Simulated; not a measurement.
# ZrP2H2O6: a short molecular-dynamics run, part 2 of 2

What does ZrP2H2O6 do over 40 steps of 0.25 fs under a Nosé-Hoover thermostat at 1200 K? The cell is a slab of 11 atoms, taken as it stands, without a relaxation.

DFT PBE, plane waves, PAW, scalar-relativistic, no spin polarisation.

### Step 4. What the atoms did

The trajectory, every 2 steps (energies from step 0); msd is the mean square displacement from the start, the centre of mass held:

| time (fs) | T (K) | potential energy change (meV/atom) | conserved energy change (meV/atom) | msd H (Å²) | msd O (Å²) | msd P (Å²) | msd Zr (Å²) |
| --- | --- | --- | --- | --- | --- | --- | --- |
| 0.0 | 1200 | 0.0 | 0.00 | 0.000 | 0.000 | 0.000 | 0.000 |
| 0.5 | 1250 | -5.9 | -0.01 | 0.001 | 0.000 | 0.000 | 0.000 |
| 1.0 | 1304 | -12.2 | -0.02 | 0.003 | 0.000 | 0.000 | 0.000 |
| 1.5 | 1356 | -18.4 | -0.03 | 0.006 | 0.000 | 0.000 | 0.000 |
| 2.0 | 1403 | -23.8 | -0.03 | 0.011 | 0.001 | 0.000 | 0.000 |
| 2.5 | 1440 | -28.3 | -0.04 | 0.018 | 0.001 | 0.000 | 0.000 |
| 3.0 | 1467 | -31.5 | -0.04 | 0.026 | 0.002 | 0.001 | 0.000 |
| 3.5 | 1482 | -33.2 | -0.04 | 0.035 | 0.003 | 0.001 | 0.000 |
| 4.0 | 1483 | -33.3 | -0.04 | 0.045 | 0.004 | 0.001 | 0.000 |
| 4.5 | 1471 | -31.9 | -0.04 | 0.057 | 0.005 | 0.001 | 0.001 |
| 5.0 | 1446 | -29.0 | -0.04 | 0.069 | 0.006 | 0.002 | 0.001 |
| 5.5 | 1409 | -24.7 | -0.03 | 0.082 | 0.007 | 0.002 | 0.001 |
| 6.0 | 1365 | -19.5 | -0.03 | 0.095 | 0.008 | 0.002 | 0.001 |
| 6.5 | 1315 | -13.7 | -0.02 | 0.107 | 0.010 | 0.002 | 0.001 |
| 7.0 | 1266 | -7.9 | -0.01 | 0.120 | 0.011 | 0.003 | 0.002 |
| 7.5 | 1223 | -2.8 | 0.00 | 0.132 | 0.013 | 0.003 | 0.002 |
| 8.0 | 1190 | 1.0 | 0.01 | 0.143 | 0.015 | 0.003 | 0.002 |
| 8.5 | 1172 | 3.2 | 0.01 | 0.155 | 0.016 | 0.004 | 0.002 |
| 9.0 | 1171 | 3.3 | 0.01 | 0.166 | 0.018 | 0.004 | 0.003 |
| 9.5 | 1187 | 1.3 | 0.01 | 0.177 | 0.019 | 0.005 | 0.003 |
| 10.0 | 1221 | -2.7 | 0.01 | 0.190 | 0.021 | 0.005 | 0.004 |

time (fs), T (K) and a bar:
```
      0.0       1200 ###
      0.5       1250 ########
      0.8       1277 ##########
      1.2       1330 ###############
      1.8       1380 ####################
      2.2       1423 ########################
      2.5       1440 ##########################
      3.0       1467 #############################
      3.5       1482 ##############################
      4.0       1483 ##############################
      4.2       1478 ##############################
      4.8       1460 ############################
      5.2       1429 #########################
      5.8       1388 #####################
      6.0       1365 ###################
      6.5       1315 ##############
      7.0       1266 #########
      7.5       1223 #####
      7.8       1205 ###
      8.2       1179 #
      8.8       1169 
      9.2       1177 #
      9.5       1187 ##
     10.0       1221 #####
```

### Step 5. Positions and forces

Positions (Å) and forces (eV/Å):

```xyz
11
Lattice="5.346 0.000 0.000 -0.022 5.490 0.000 0.000 0.000 15.752" Properties=species:S:1:pos:R:3:forces:R:3 pbc="T T T" time_fs=1.2 T=1330 dE=-0.1686
P     1.351    1.702    3.861    2.420   -0.252   -0.153
P     1.367    3.955    0.887    2.720   -2.598   -2.095
Zr    4.026    5.436    2.337    0.986    2.750    3.064
H     1.350    3.100    3.769    0.061    0.687    0.394
H     1.349    2.457    0.771    0.130    1.095   -0.018
O     2.650    1.155    3.249   -1.917    1.423    1.131
O     0.087    1.199    3.293   -0.679    0.251   -0.080
O     4.005    1.078    0.732    0.136    0.247    0.606
O     0.073    4.376    1.427    0.497   -0.827    0.215
O     2.732    4.380    1.442   -4.350   -2.969   -1.659
O     4.099    4.389    4.135   -0.006    0.192   -1.405
11
Lattice="5.346 0.000 0.000 -0.022 5.490 0.000 0.000 0.000 15.752" Properties=species:S:1:pos:R:3:forces:R:3 pbc="T T T" time_fs=2.5 T=1440 dE=-0.3112
P     1.360    1.700    3.865    1.818    0.721   -0.004
P     1.367    3.959    0.895    2.404   -2.976   -2.484
Zr    4.027    5.442    2.338    0.842    2.478    2.753
H     1.413    3.146    3.738   -0.008   -0.218    0.448
H     1.313    2.486    0.753    0.196    0.828   -0.106
O     2.631    1.135    3.240   -1.397    1.177    0.880
O     0.087    1.203    3.304   -0.618    0.335   -0.094
O     4.013    1.065    0.722    0.147    0.166    0.680
O     0.081    4.373    1.420   -0.470   -0.405    0.506
O     2.708    4.372    1.436   -2.874   -2.308   -1.094
O     4.101    4.384    4.133   -0.041    0.203   -1.487
11
Lattice="5.346 0.000 0.000 -0.022 5.490 0.000 0.000 0.000 15.752" Properties=species:S:1:pos:R:3:forces:R:3 pbc="T T T" time_fs=3.8 T=1484 dE=-0.3678
P     1.371    1.699    3.870    1.115    1.459    0.170
P     1.367    3.961    0.901    1.591   -3.223   -2.909
Zr    4.028    5.449    2.339    0.697    2.211    2.435
H     1.475    3.189    3.713   -0.092   -0.854    0.507
H     1.280    2.526    0.733    0.246    0.327   -0.242
O     2.612    1.116    3.232   -0.805    0.877    0.571
O     0.086    1.208    3.314   -0.494    0.436   -0.082
O     4.021    1.052    0.712    0.143    0.081    0.759
O     0.088    4.370    1.414   -1.361   -0.013    0.739
O     2.680    4.361    1.428   -0.953   -1.507   -0.391
O     4.103    4.380    4.129   -0.086    0.207   -1.556
11
Lattice="5.346 0.000 0.000 -0.022 5.490 0.000 0.000 0.000 15.752" Properties=species:S:1:pos:R:3:forces:R:3 pbc="T T T" time_fs=5.0 T=1446 dE=-0.3187
P     1.383    1.699    3.875    0.335    1.926    0.371
P     1.369    3.962    0.906    0.194   -3.347   -3.382
Zr    4.029    5.456    2.340    0.575    1.966    2.145
H     1.536    3.220    3.696   -0.164   -1.188    0.544
H     1.250    2.572    0.710    0.265   -0.364   -0.427
O     2.592    1.097    3.224   -0.174    0.539    0.226
O     0.084    1.213    3.324   -0.332    0.547   -0.044
O     4.029    1.039    0.703    0.125    0.008    0.829
O     0.094    4.366    1.408   -2.082    0.308    0.894
O     2.652    4.348    1.420    1.396   -0.600    0.452
O     4.105    4.375    4.124   -0.138    0.204   -1.608
11
Lattice="5.346 0.000 0.000 -0.022 5.490 0.000 0.000 0.000 15.752" Properties=species:S:1:pos:R:3:forces:R:3 pbc="T T T" time_fs=6.2 T=1340 dE=-0.1827
P     1.394    1.699    3.880   -0.468    2.175    0.582
P     1.370    3.961    0.910   -1.710   -3.462   -3.905
Zr    4.031    5.463    2.342    0.486    1.748    1.907
H     1.595    3.233    3.688   -0.217   -1.286    0.555
H     1.224    2.611    0.680    0.252   -1.057   -0.634
O     2.572    1.079    3.217    0.447    0.188   -0.125
O     0.083    1.219    3.334   -0.151    0.667    0.018
O     4.037    1.026    0.695    0.098   -0.040    0.879
O     0.099    4.363    1.404   -2.568    0.527    0.967
O     2.625    4.335    1.412    4.021    0.345    1.398
O     4.106    4.371    4.117   -0.190    0.196   -1.641
11
Lattice="5.346 0.000 0.000 -0.022 5.490 0.000 0.000 0.000 15.752" Properties=species:S:1:pos:R:3:forces:R:3 pbc="T T T" time_fs=7.5 T=1223 dE=-0.0311
P     1.406    1.701    3.885   -1.220    2.234    0.774
P     1.371    3.959    0.911   -3.800   -3.764   -4.450
Zr    4.032    5.471    2.344    0.431    1.558    1.731
H     1.650    3.227    3.688   -0.254   -1.206    0.541
H     1.203    2.636    0.641    0.234   -1.432   -0.790
O     2.552    1.062    3.209    1.000   -0.144   -0.445
O     0.081    1.225    3.344    0.029    0.795    0.099
O     4.046    1.013    0.687    0.068   -0.054    0.900
O     0.100    4.361    1.400   -2.800    0.627    0.971
O     2.602    4.323    1.406    6.548    1.202    2.324
O     4.108    4.367    4.109   -0.236    0.184   -1.655
11
Lattice="5.346 0.000 0.000 -0.022 5.490 0.000 0.000 0.000 15.752" Properties=species:S:1:pos:R:3:forces:R:3 pbc="T T T" time_fs=8.8 T=1169 dE=0.0384
P     1.416    1.703    3.891   -1.849    2.084    0.920
P     1.370    3.954    0.911   -5.514   -4.309   -4.917
Zr    4.034    5.479    2.347    0.403    1.395    1.619
H     1.701    3.203    3.695   -0.276   -0.963    0.499
H     1.184    2.639    0.590    0.254   -1.264   -0.801
O     2.533    1.044    3.201    1.419   -0.415   -0.693
O     0.079    1.232    3.354    0.195    0.932    0.191
O     4.054    1.001    0.681    0.043   -0.032    0.888
O     0.099    4.359    1.397   -2.804    0.608    0.924
O     2.585    4.311    1.402    8.397    1.796    3.018
O     4.109    4.364    4.099   -0.269    0.169   -1.648
11
Lattice="5.346 0.000 0.000 -0.022 5.490 0.000 0.000 0.000 15.752" Properties=species:S:1:pos:R:3:forces:R:3 pbc="T T T" time_fs=10.0 T=1221 dE=-0.0294
P     1.426    1.707    3.897   -2.311    1.671    0.994
P     1.366    3.948    0.908   -6.238   -4.845   -5.129
Zr    4.035    5.487    2.349    0.392    1.256    1.558
H     1.749    3.165    3.710   -0.267   -0.540    0.427
H     1.170    2.625    0.527    0.311   -0.662   -0.631
O     2.515    1.026    3.193    1.654   -0.582   -0.829
O     0.077    1.240    3.365    0.339    1.074    0.289
O     4.063    0.988    0.675    0.029    0.024    0.840
O     0.096    4.358    1.395   -2.629    0.486    0.842
O     2.575    4.301    1.401    9.006    1.968    3.258
O     4.110    4.360    4.088   -0.286    0.150   -1.619
```

### Step 6. What came out

What follows sums up all 2 parts.

| quantity | value |
| --- | --- |
| length | 40 steps of 0.25 fs |
| temperature, first and last step | 1200 and 1221 K |
| temperature, second half | mean 1266 K, from 1169 to 1446 K |
| potential energy, second half | -8 meV/atom from the start |
| largest change of the conserved energy | 0.04 meV/atom |
| mean square displacement, second half | H 0.130, O 0.013, P 0.003, Zr 0.002 Å² |

In words: Against a set 1200 K the second half averages 1266 K, going from 1446 to 1221 K over that half. The conserved energy strays from its start by at most 0.04 meV/atom, under 0.1 % of the mean kinetic energy, so a step of 0.25 fs is short enough over this time. The farthest move is 0.48 Å against a mean nearest distance of 1.6 Å: a large displacement, and the run is too short to tell whether atoms leave their places. A run of 10 fs with 11 atoms shows the motion but fixes no equilibrium value. The nuclei move classically, without zero-point motion, which matters most for hydrogen.

The run behind this (11 atoms in its input) took 2 min (wall time) on 2 threads (processor not recorded). The command was `dft run input.yaml --threads 2 --pin off --max-ram 2560MiB --backend cpu --events-out ev --progress --plain --runs-dir out`. The program was a development build.
